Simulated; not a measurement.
All numbers below come from an electronic-structure code, DFT PBE, scalar-relativistic, plane waves, PAW. All cells share a 420 eV cutoff and Γ-centred k meshes spaced at most about 0.3 Å⁻¹ (about 0.25 or finer for metals, 2π included). No spin polarisation.

These are static total energies at zero pressure.

Compare these two cells of InBiSe4, each relaxed at this level.

A.

Space group P2/m (No. 10). a = 5.822 Å, b = 4.282 Å, c = 7.547 Å, α = 90.00°, β = 107.13°, γ = 90.00°
| atom | site | symmetry | x | y | z |
| --- | --- | --- | --- | --- | --- |
| In | 1a | 2/m | 0.0000 | 0.0000 | 0.0000 |
| Bi | 1f | 2/m | 0.0000 | 0.5000 | 0.5000 |
| Se | 2m | m | 0.7521 | 0.0000 | 0.6451 |
| Se | 2n | m | 0.2887 | 0.5000 | 0.9134 |

B.

Space group P4/mmm (No. 123). a = 5.480 Å, b = 5.480 Å, c = 5.573 Å, α = 90.00°, β = 90.00°, γ = 90.00°
```tsv
atom	site	symmetry	x	y	z
In	1a	4/mmm	0.0000	0.0000	0.0000
Bi	1c	4/mmm	0.5000	0.5000	0.0000
Se	4i	2mm.	0.0000	0.5000	0.7307
```

Question: Which is lower in energy, and by how much?

Answer: A is lower, by 177 meV/atom. A has space group P2/m (No. 10), 30.0 Å³/atom and no gap on its mesh; B has space group P4/mmm (No. 123), 27.9 Å³/atom and no gap. Counting Se atoms around Bi and In (those within 1.25 times the shortest such distance or 1.15 times the sum of covalent radii, 1.27 where that leaves under three; a plus sign parts nearer from farther groups; the shortest distance is added where it exceeds 1.18 times the sum of covalent radii), A has In 2+4, Bi 6 and B has In 8 from 3.1 Å, Bi 8. A and B both hold Se–Se pairs. The lower one is the more open, so pressure narrows the difference. In A, around In lie 2 Se at 2.64 Å and 4 Se at 2.91 Å; Bi is surrounded by 6 Se at 2.97–3.08 Å; around Se on its first site lie 1 In at 2.64 Å, 2 Bi at 2.97 Å and 1 Se at 3.10 Å; 1 more site not described. In B, around In lie 8 Se at 3.12 Å and 4 Bi at 3.87 Å; Bi is surrounded by 8 Se at 3.12 Å and 4 In at 3.87 Å; Se has 1 Se at 2.57 Å, 1 Se at 3.00 Å, 2 Bi at 3.12 Å and 2 In at 3.12 Å. Both come from invented guesses.

These runs have no spin–orbit coupling, which can matter for Bi. Cells relaxed within their symmetry can be saddle points.
